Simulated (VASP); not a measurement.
# Si13Ni2 (an interface model) in VASP: a series of runs

The runs below take Si13Ni2 (an interface model) through single point, with PBEsol.

Program: VASP 6.6.1. These are calculated values, not measurements. Logs are shortened: lines on timing, memory, paths and dates and some standing lists are left out, and cuts for length are marked.

## (1) The crystal as given

The cell holds a interface, 30 atoms: a = 3.840 Å, b = 3.840 Å, c = 40.400 Å, α = 90.00°, β = 90.00°, γ = 120.00°.

The cell was built by a generator and needn't be a form met in nature.

## (2) Single point, PBEsol

Contents of INCAR:

```
PREC     = Accurate       # precision mode
ENCUT    = 520            # plane-wave cutoff, eV
EDIFF    = 1E-6           # SCF threshold, eV
ISMEAR   = 0              # smearing method
SIGMA    = 0.05           # smearing width, eV
LREAL    = Auto         
LASPH    = T              # aspherical terms in the spheres
NELM     = 100            # most SCF steps
ALGO     = Fast           # electronic algorithm
ISIF     = 2              # what is computed and relaxed
LWAVE    = F              # write WAVECAR
LCHARG   = T              # write CHGCAR
GGA      = PS             # functional
LELF     = T              # ELF
LVHAR    = T            
NBANDS   = 93             # bands
```

Contents of KPOINTS:

```
Automatic mesh
0
Gamma
  8 8 1
```

Contents of POSCAR:

```
Si13Ni2
1.0
    3.8402969286      0.0000000000      0.0000000000
   -1.9201484643      3.3257946983      0.0000000000
    0.0000000000      0.0000000000     40.4004070004
Si Ni
26 4
Direct
    0.3333333333      0.6666666667      0.0009238221
    0.6666666667      0.3333333333      0.0232765677
    0.6666666667      0.3333333333      0.0820607130
    0.0000000000      0.0000000000      0.1012227155
    0.0000000000      0.0000000000      0.1594332223
    0.3333333333      0.6666666667      0.1788373027
    0.3333333333      0.6666666667      0.2370779564
    0.6666666667      0.3333333333      0.2564870495
    0.6666666667      0.3333333333      0.3147171936
    0.0000000000      0.0000000000      0.3341293712
    0.0000000000      0.0000000000      0.3923595153
    0.3333333333      0.6666666667      0.4117686084
    0.3333333333      0.6666666667      0.4700092620
    0.6666666667      0.3333333333      0.4894133425
    0.6666666667      0.3333333333      0.5476238492
    0.0000000000      0.0000000000      0.5667858517
    0.0000000000      0.0000000000      0.6255699971
    0.3333333333      0.6666666667      0.6479227426
    0.0000000000      0.0000000000      0.6919129085
    0.6666666667      0.3333333333      0.7283587029
    0.3333333333      0.6666666667      0.7663429353
    0.0000000000      0.0000000000      0.8052542418
    0.6666666667      0.3333333333      0.8435923229
    0.3333333333      0.6666666667      0.8825036294
    0.0000000000      0.0000000000      0.9204878618
    0.6666666667      0.3333333333      0.9569336563
    0.3333333333      0.6666666667      0.7076164545
    0.6666666667      0.3333333333      0.7856132328
    0.0000000000      0.0000000000      0.8632333320
    0.3333333333      0.6666666667      0.9412301102
```

Potentials or basis: VASP PAW PBE potentials, release 64 (Si, Ni).

On the command line:

```
$ cat potpaw_PBE.64/Si/POTCAR potpaw_PBE.64/Ni/POTCAR > POTCAR
$ mpirun -np 1 vasp_std > vasp.out
```

OUTCAR:

```text
PREC = Accurate
   ENCUT = 520
   EDIFF = 1E-6
   ISMEAR = 0
   LREAL = Auto
   LASPH = T
   NELM = 100
   ISIF = 2
   GGA = PS

 ion  position               nearest neighbor table
   1  0.333  0.667  0.001-   2 2.39   2 2.39   2 2.39  30 2.41  26 2.84  26 2.84  26 2.84
   2  0.667  0.333  0.023-   3 2.37   1 2.39   1 2.39   1 2.39  26 2.68
   3  0.667  0.333  0.082-   4 2.35   4 2.35   4 2.35   2 2.37
   4  0.000  0.000  0.101-   3 2.35   3 2.35   3 2.35   5 2.35
   5  0.000  0.000  0.159-   6 2.35   6 2.35   6 2.35   4 2.35
   6  0.333  0.667  0.179-   5 2.35   5 2.35   5 2.35   7 2.35
   7  0.333  0.667  0.237-   8 2.35   8 2.35   8 2.35   6 2.35
   8  0.667  0.333  0.256-   7 2.35   7 2.35   7 2.35   9 2.35
   9  0.667  0.333  0.315-  10 2.35  10 2.35  10 2.35   8 2.35
  10  0.000  0.000  0.334-   9 2.35   9 2.35   9 2.35  11 2.35
  11  0.000  0.000  0.392-  12 2.35  12 2.35  12 2.35  10 2.35
  12  0.333  0.667  0.412-  11 2.35  11 2.35  11 2.35  13 2.35
  13  0.333  0.667  0.470-  14 2.35  14 2.35  14 2.35  12 2.35
  14  0.667  0.333  0.489-  13 2.35  13 2.35  13 2.35  15 2.35
  15  0.667  0.333  0.548-  16 2.35  16 2.35  16 2.35  14 2.35
  16  0.000  0.000  0.567-  15 2.35  15 2.35  15 2.35  17 2.37
  17  0.000  0.000  0.626-  16 2.37  18 2.39  18 2.39  18 2.39  19 2.68
  18  0.333  0.667  0.648-  17 2.39  17 2.39  17 2.39  27 2.41  19 2.84  19 2.84  19 2.84
  19  0.000  0.000  0.692-  27 2.31  27 2.31  27 2.31  20 2.66  20 2.66  20 2.66  17 2.68  18 2.84
                            18 2.84  18 2.84
  20  0.667  0.333  0.728-  28 2.31  27 2.37  27 2.37  27 2.37  19 2.66  19 2.66  19 2.66  21 2.70
                            21 2.70  21 2.70
  21  0.333  0.667  0.766-  28 2.35  28 2.35  28 2.35  27 2.37  20 2.70  20 2.70  20 2.70  22 2.72
                            22 2.72  22 2.72
  22  0.000  0.000  0.805-  29 2.34  28 2.35  28 2.35  28 2.35  23 2.70  23 2.70  23 2.70  21 2.72
                            21 2.72  21 2.72
  23  0.667  0.333  0.844-  28 2.34  29 2.35  29 2.35  29 2.35  22 2.70  22 2.70  22 2.70  24 2.72
                            24 2.72  24 2.72
  24  0.333  0.667  0.883-  29 2.35  29 2.35  29 2.35  30 2.37  25 2.70  25 2.70  25 2.70  23 2.72
                            23 2.72  23 2.72
  25  0.000  0.000  0.920-  29 2.31  30 2.37  30 2.37  30 2.37  26 2.66  26 2.66  26 2.66  24 2.70
                            24 2.70  24 2.70
  26  0.667  0.333  0.957-  30 2.31  30 2.31  30 2.31  25 2.66  25 2.66  25 2.66   2 2.68   1 2.84
                             1 2.84   1 2.84
  27  0.333  0.667  0.708-  19 2.31  19 2.31  19 2.31  20 2.37  20 2.37  20 2.37  21 2.37  18 2.41

  28  0.667  0.333  0.786-  20 2.31  23 2.34  21 2.35  21 2.35  21 2.35  22 2.35  22 2.35  22 2.35

  29  0.000  0.000  0.863-  25 2.31  22 2.34  24 2.35  24 2.35  24 2.35  23 2.35  23 2.35  23 2.35

  30  0.333  0.667  0.941-  26 2.31  26 2.31  26 2.31  25 2.37  25 2.37  25 2.37  24 2.37   1 2.41

  LATTYP: Found a hexagonal cell.
 ALAT       =     3.8402969286
 C/A-ratio  =    10.5201258526

  Lattice vectors:
[... 189 lines left out ...]
   ISMEAR =     0;   SIGMA  =   0.05  broadening in eV -4-tet -1-fermi 0-gaus
   EFERMI_NEDOS =   21; number of points for ismear=-14 and -15
   IALGO  =     68    algorithm
   IMIX   =      4    mixing-type and parameters
     AMIX     =   0.40;   BMIX     =  1.00
     AMIX_MAG =   1.60;   BMIX_MAG =  1.00
  volume/ion in A,a.u.               =      17.20       116.07
  Fermi-wavevector in a.u.,A,eV,Ry     =   1.069827  2.021680 15.572282  1.144530
  Thomas-Fermi vector in A             =   2.205519
   LORBIT       =      0    0 simple, 1 ext, 2 COOP (PROOUT), +10 PAW based schemes
   GGA     = PS    functional components
   LHFCALC =     F    Hartree Fock is set to
   AEXX    =    0.0000 exact exchange contribution
   IVDW    =     0    specifies the selected vdW correction
   LEPSILON=     F    determine dielectric tensor
   LRPA    =     F    only Hartree local field effects (RPA)
 non-spin polarized calculation
 RMM-DIIS sequential band-by-band and
 Gauss-broadening in eV      SIGMA  =   0.05
  energy-cutoff  :      520.00
  volume of cell :      516.00
 maximum number of plane-waves:     13957
 NGX is ok and might be reduce to    30
   NGX = 15   NGY = 15   NGZ =151

 number of electron     143.9999983 magnetization

 Free energy of the ion-electron system (eV)
  ---------------------------------------------------
  ext. energy  EPLUGINS =         0.00000000
  ---------------------------------------------------
  free energy    TOTEN  =      -177.89323787 eV

  energy without entropy =     -177.87794891  energy(sigma->0) =     -177.88559339

 E-fermi :   7.3707     XC(G=0): -10.2438

 val. band max:        7.3698200650   @ k =   0.2500   0.2500   0.0000
 cond. band min:       7.4197766101   @ k =   0.0000   0.0000   0.0000
 fundamental gap:      0.0499565451
 Fermi energy:         7.3707468832

 k-point     1 :       0.0000    0.0000    0.0000
  band No.  band energies     occupation
      1      -6.2857      2.00000
      2      -5.9503      2.00000
      3      -5.3599      2.00000
      4      -4.8212      2.00000
      5      -4.7281      2.00000
      6      -4.5186      2.00000
[... 859 lines left out ...]
     83       9.7780      0.00000
     84       9.8923      0.00000
 [bands above 84 left out]

------------------------ aborting loop because EDIFF is reached ----------------------------------------

  FORCE on cell =-STRESS in cart. coord.  units (eV):
  Direction    XX          YY          ZZ          XY          YZ          ZX
  --------------------------------------------------------------------------------------
  -------------------------------------------------------------------------------------
  Total       -3.8034022     -3.8034022      0.3284992      0.0000000      0.0000000      0.0000000
  in kB      -11.8096454    -11.8096454      1.0199971      0.0000000      0.0000000      0.0000000
  external PRESSURE =      -7.5330979 kB  Pullay stress =       0.0000000 kB

 VOLUME and BASIS-vectors are now :
 -----------------------------------------------------------------------------
  energy-cutoff  :      520.00
  volume of cell :      516.00
      direct lattice vectors                 reciprocal lattice vectors
     3.840296929  0.000000000  0.000000000     0.260396531  0.150340008  0.000000000
    -1.920148464  3.325794698  0.000000000     0.000000000  0.300680015  0.000000000
     0.000000000  0.000000000 40.400407000     0.000000000  0.000000000  0.024752226

 POSITION                                       TOTAL-FORCE (eV/Angst)
 -----------------------------------------------------------------------------------
     -0.00000      2.21720      0.03732         0.000000      0.000000     -0.014322
      1.92015      1.10860      0.94038         0.000000      0.000000      0.016013
      1.92015      1.10860      3.31529         0.000000     -0.000000     -0.000049
      0.00000      0.00000      4.08944         0.000000     -0.000000      0.003098
      0.00000      0.00000      6.44117         0.000000     -0.000000     -0.003475
     -0.00000      2.21720      7.22510         0.000000     -0.000000     -0.000961
[... 22 lines left out ...]
      0.00000      0.00000     34.87498        -0.000000     -0.000000      0.001930
     -0.00000      2.21720     38.02608         0.000000     -0.000000      0.008483
 -----------------------------------------------------------------------------------
    total drift:                                0.000000      0.000000     -0.000022

  FREE ENERGIE OF THE ION-ELECTRON SYSTEM (eV)
  ---------------------------------------------------
  free  energy   TOTEN  =      -177.8932378701 eV

  energy  without entropy=     -177.8779489098  energy(sigma->0) =     -177.88559339
```

Wall time 14 min (1 thread of Intel Xeon 6975P-C (Granite Rapids), shared host); peak memory 0.75 GiB.

What came out:

```yaml
Free_energy: -177.8932 eV
Pressure: -0.8 GPa
Largest_force: 0.020 eV/Å
Band_gap_on_the_k_mesh: none (metal or under the smearing width)
```

Forces on the atoms (eV/Å):
```
Si   0.000  0.000 -0.014
Si   0.000  0.000  0.016
Si   0.000  0.000  0.000
Si   0.000  0.000  0.003
Si   0.000  0.000 -0.003
Si   0.000  0.000 -0.001
Si   0.000  0.000 -0.001
Si   0.000  0.000  0.003
Si   0.000  0.000  0.002
Si   0.000  0.000 -0.002
Si   0.000  0.000 -0.003
Si   0.000  0.000  0.001
Si   0.000  0.000  0.001
Si   0.000  0.000  0.003
Si   0.000  0.000 -0.003
Si   0.000  0.000  0.000
Si   0.000  0.000 -0.016
Si   0.000  0.000  0.014
Si   0.000  0.000  0.006
Si   0.000  0.000 -0.004
Si   0.000  0.000  0.010
Si   0.000  0.000  0.020
Si   0.000  0.000 -0.020
Si   0.000  0.000 -0.010
Si   0.000  0.000  0.004
Si   0.000  0.000 -0.006
Ni   0.000  0.000 -0.008
Ni   0.000  0.000 -0.002
Ni   0.000  0.000  0.002
Ni   0.000  0.000  0.008
```

Caveat: the PAW data sets were made with another functional, which shifts forces and pressure a little. Spin polarisation is off, so any magnetic state and its effect on volume and gap are missing.

## (3) Single point, PBEsol

This run uses another cell than the first one, of 16.97 Å³/atom, 0.987 times its volume.

Contents of INCAR:

```
ALGO = Fast ; EDIFF = 1E-6
ENCUT = 520 ; GGA = PS
ISIF = 2 ; ISMEAR = 0
LASPH = True ; LCHARG = False
LREAL = Auto ; LWAVE = False
NBANDS = 93 ; NELM = 100
PREC = Accurate ; SIGMA = 0.05
```

Contents of KPOINTS:

```
k-points
0
Gamma
  8 8 1
```

Contents of POSCAR:

```
Si13Ni2
1.0
    3.8402969286      0.0000000000      0.0000000000
   -1.9201484643      3.3257946983      0.0000000000
    0.0000000000      0.0000000000     39.8686118237
Si Ni
26 4
Direct
    0.3333333333      0.6666666667      0.0000000000
    0.6666666667      0.3333333333      0.0196620171
    0.6666666667      0.3333333333      0.0786480685
    0.0000000000      0.0000000000      0.0983100856
    0.0000000000      0.0000000000      0.1572961369
    0.3333333333      0.6666666667      0.1769581540
    0.3333333333      0.6666666667      0.2359442054
    0.6666666667      0.3333333333      0.2556062225
    0.6666666667      0.3333333333      0.3145922738
    0.0000000000      0.0000000000      0.3342542909
    0.0000000000      0.0000000000      0.3932403423
    0.3333333333      0.6666666667      0.4129023594
    0.3333333333      0.6666666667      0.4718884107
    0.6666666667      0.3333333333      0.4915504279
    0.6666666667      0.3333333333      0.5505364792
    0.0000000000      0.0000000000      0.5701984963
    0.0000000000      0.0000000000      0.6291845476
    0.3333333333      0.6666666667      0.6488465648
    0.0000000000      0.0000000000      0.6883513262
    0.6666666667      0.3333333333      0.7272290280
    0.3333333333      0.6666666667      0.7661067297
    0.0000000000      0.0000000000      0.8049844315
    0.6666666667      0.3333333333      0.8438621333
    0.3333333333      0.6666666667      0.8827398350
    0.0000000000      0.0000000000      0.9216175368
    0.6666666667      0.3333333333      0.9604952385
    0.3333333333      0.6666666667      0.7077901771
    0.6666666667      0.3333333333      0.7855455806
    0.0000000000      0.0000000000      0.8633009841
    0.3333333333      0.6666666667      0.9410563877
```

Potentials or basis: VASP PAW PBE potentials, release 64 (Si, Ni).

On the command line:

```
$ cat potpaw_PBE.64/Si/POTCAR potpaw_PBE.64/Ni/POTCAR > POTCAR
$ mpirun -np 1 vasp_std > vasp.out
```

Run time: 13 min. Hardware: 1 thread of Intel Xeon 6975P-C (Granite Rapids), shared host; peak memory 0.74 GiB.

Results (log left out):

- Free energy: -177.4562 eV
- Pressure: 0.7 GPa
- Largest force: 1.675 eV/Å
- Band gap on the k mesh: none (metal or under the smearing width)

Forces in eV/Å, atoms in the order of the input:
```
Si   0.000  0.000 -0.015
Si   0.000  0.000  1.232
Si   0.000  0.000  0.253
Si   0.000  0.000 -0.073
Si   0.000  0.000 -0.004
Si   0.000  0.000 -0.010
Si   0.000  0.000  0.005
Si   0.000  0.000 -0.002
Si   0.000  0.000  0.007
Si   0.000  0.000 -0.007
Si   0.000  0.000  0.002
Si   0.000  0.000 -0.005
Si   0.000  0.000  0.010
Si   0.000  0.000  0.004
Si   0.000  0.000  0.073
Si   0.000  0.000 -0.253
Si   0.000  0.000 -1.232
Si   0.000  0.000  0.015
Si   0.000  0.000  1.675
Si   0.000  0.000 -0.001
Si   0.000  0.000  0.049
Si   0.000  0.000 -0.053
Si   0.000  0.000  0.053
Si   0.000  0.000 -0.049
Si   0.000  0.000  0.001
Si   0.000  0.000 -1.675
Ni   0.000  0.000 -0.323
Ni   0.000  0.000 -0.077
Ni   0.000  0.000  0.077
Ni   0.000  0.000  0.323
```

Stress tensor (GPa, compression positive):
```
-0.13  0.00  0.00
 0.00 -0.13  0.00
 0.00  0.00  2.47
```

Levels at points of the mesh, in eV from the Fermi level:
| k point | band 70 | band 71 | band 72 | band 73 | band 74 | band 75 |
| --- | --- | --- | --- | --- | --- | --- |
| (0.00, 0.00, 0.00) | 0.48 | 0.68 | 0.68 | 0.89 | 1.20 | 1.28 |
| (0.50, 0.00, 0.00) | -1.54 | -1.43 | -0.97 | -0.96 | -0.29 | 0.06 |

Caveat: the PAW data sets were made with another functional, which shifts forces and pressure a little. Spin polarisation is off, so any magnetic state and its effect on volume and gap are missing.
